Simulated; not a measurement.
**Is this structure of RbHgB3 stable?**

Atoms and cell were relaxed at zero pressure (34.9 % in volume from the start). The relaxed cell:

```
Rb Hg B
1.0
     4.68062    0.00000    0.00000
     0.00000    4.68062    0.00000
     0.00000    0.00000    4.68062
Rb Hg B
1 1 3
Direct
  0.00000 0.00000 0.00000
  0.50000 0.50000 0.50000
  0.00000 0.50000 0.50000
  0.50000 0.00000 0.50000
  0.50000 0.50000 0.00000
```

Space group Pm-3m (No. 221); conventional cell a = 4.681 Å, b = 4.681 Å, c = 4.681 Å, α = 90.00°, β = 90.00°, γ = 90.00°.

Computed with plane-wave PAW DFT: PBE, 420 eV cutoff, 8×8×8 Γ-centred mesh, fermi-dirac occupations of width 0.100 eV. Spin: none; no U, no spin-orbit coupling.

What is its formation energy?

2.133 eV an atom at 0 K against the elements' lowest computed crystals and the free molecules of gases, with no empirical correction.

Does it lie on the convex hull?

Among the phases that we computed and relaxed alike, the lowest mixture with other formulas is 60 % B + 1 % Rb + 39 % Rb15Hg16 (shares of atoms). The cell lies 2224 meV an atom above it, so it would gain by splitting into them.

The start was: a known structure type with other elements put in, at an estimated volume. An invented cell need not be a known compound.

Caveats: differences under 20 meV an atom lie within the error of meshes and cutoff; the relaxation keeps the start's symmetry, so a distorted cell may lie lower; no spin-orbit coupling, which can move compounds of heavy elements by tens of meV.

Time and hardware: the run behind this (5 atoms in its input) took 44 s (wall time) on 2 threads of Arm Neoverse V1. The command was `dft run input.yaml --threads 2 --pin off --max-ram 3584MiB --backend cpu --events-out ev --progress --plain --runs-dir out`. The host was shared, and the program was a development build.
